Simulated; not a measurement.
Computed with an electronic-structure code, DFT PBE, scalar-relativistic, plane waves, PAW. All cells share a 420 eV cutoff and Γ-centred k meshes spaced at most about 0.3 Å⁻¹ (about 0.25 or finer for metals, 2π included). No spin polarisation.

Temperature and zero-point effects are left out.

Question: Which of these relaxed structures of Ti₂GaS₃ is the lowest in energy?
A.

```cif
data_structure
_symmetry_space_group_name_H-M 'P-3m1'
_symmetry_Int_Tables_number 164
_cell_length_a 3.4633
_cell_length_b 3.4633
_cell_length_c 22.3716
_cell_angle_alpha 90.000
_cell_angle_beta 90.000
_cell_angle_gamma 120.000
_cell_volume 232.39
loop_
_atom_site_label
_atom_site_type_symbol
_atom_site_symmetry_multiplicity
_atom_site_Wyckoff_symbol
_atom_site_fract_x
_atom_site_fract_y
_atom_site_fract_z
_atom_site_occupancy
Ti1 Ti 2 d 0.66667 0.33333 0.22747 1
Ti2 Ti 2 d 0.33333 0.66667 0.35321 1
Ga1 Ga 2 c 0.00000 0.00000 0.05961 1
S1 S 2 c 0.00000 0.00000 0.28906 1
S2 S 2 d 0.33333 0.66667 0.16144 1
S3 S 2 d 0.66667 0.33333 0.41507 1
```

B.

```cif
data_structure
_symmetry_space_group_name_H-M 'P-3m1'
_symmetry_Int_Tables_number 164
_cell_length_a 3.5567
_cell_length_b 3.5567
_cell_length_c 9.6571
_cell_angle_alpha 90.000
_cell_angle_beta 90.000
_cell_angle_gamma 120.000
_cell_volume 105.80
loop_
_atom_site_label
_atom_site_type_symbol
_atom_site_symmetry_multiplicity
_atom_site_Wyckoff_symbol
_atom_site_fract_x
_atom_site_fract_y
_atom_site_fract_z
_atom_site_occupancy
Ti1 Ti 2 d 0.33333 0.66667 0.36631 1
Ga1 Ga 1 a 0.00000 0.00000 0.00000 1
S1 S 2 d 0.66667 0.33333 0.21254 1
S2 S 1 b 0.00000 0.00000 0.50000 1
```

Answer: B. The other, A, lies 14 meV/atom higher. Forms: B P-3m1; A P-3m1. Counting S atoms around Ga and Ti (those within 1.25 times the shortest such distance or 1.15 times the sum of covalent radii; the shortest distance is added where it is long for a bond): B has Ti 6, Ga 6 from 2.9 Å; A has Ti 6, Ga 3 from 3.0 Å. Both come from invented guesses. The lowest form computed isn't among them: it has Ti and Ga ordered on tungsten carbide sites, space group P-6m2 (No. 187), 17.3 Å³/atom and lies 58 meV/atom below the best shown.

For metals, differences of a few meV/atom aren't resolved. No dispersion correction is applied, so the spacing and binding between layers, chains or molecules are poorly described (P-3m1 at 19.4 Å³/atom), and this can change margins and order among such cells. In P-3m1 at 17.6 Å³/atom an odd number of electrons in the primitive cell allows no gap without spin; a larger cell or a magnetic state could open one. A magnetic state wasn't ruled out in cells without spin, among them P-3m1 at 17.6 Å³/atom. Cells relaxed within their symmetry can be saddle points. Some types were kept out of the candidates beforehand, so the set may lack a known form.
